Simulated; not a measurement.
A free-standing 2H monolayer of BaBr2 was relaxed with 4 functionals, cell and atoms free, the symmetry of the start kept (meshes: PBE 6×6×1, r2SCAN 6×6×1, PBEsol 6×6×1, LDA 6×6×1). Values at 0 K without nuclear motion; spin polarisation is off, and the phase may be a hypothetical one.

The r2SCAN result:
```xyz
3
Lattice="4.6499 0.0000 0.0000 -2.3250 4.0269 0.0000 0.0000 0.0000 32.1952" Properties=species:S:1:pos:R:3 pbc="T T F"
Ba    0.0000    2.6846    9.0000
Br    2.3250    1.3423   10.8358
Br    2.3250    1.3423    7.1642
```
Two periodic directions, a and b.

In-plane lattice: a = 4.650 Å, b = 4.650 Å, γ = 120.0°; thickness between the outer nuclei 3.67 Å. Ba is surrounded by 6 Br at 3.25 Å; Br is surrounded by 3 Ba at 3.25 Å.

Task: Order the functionals by the relaxed area, smallest first.
A. r2SCAN
B. LDA
C. PBE
D. PBEsol

Result: B (5.84 Å²/atom), D (6.05 Å²/atom), A (6.24 Å²/atom), C (6.30 Å²/atom).

Task: What lattice does LDA give?

Result: a = 4.500 Å; the area differs by -6.4 % from r2SCAN's. Ba has 6 Br at 3.16 Å; Br has 3 Ba at 3.16 Å.

Task: How does the cell change with PBE?

Result: a = 4.672 Å; the area differs by +0.9 % from r2SCAN's. Ba has 6 Br at 3.26 Å; Br has 3 Ba at 3.26 Å.

Task: Held at the r2SCAN cell, what mean stress does LDA find, and does its sign point to its own minimum?

Result: Yes. LDA -1.31 N/m, and its relaxed area is -6.4 % from r2SCAN's. Compression counts positive, so a positive stress asks for a larger cell.

Wall-clock times with 3 atoms in the input: LDA single point, 6.9 s; PBE band structure, 12 s; PBEsol relaxation, 20 s; PBE relaxation, 22 s; LDA relaxation, 22 s; r2SCAN relaxation, 56 s. They ran on 4 threads of Arm Neoverse N1. The times give a sense of scale, and aren't a controlled comparison. The hosts were shared with other jobs. The program was a development build.
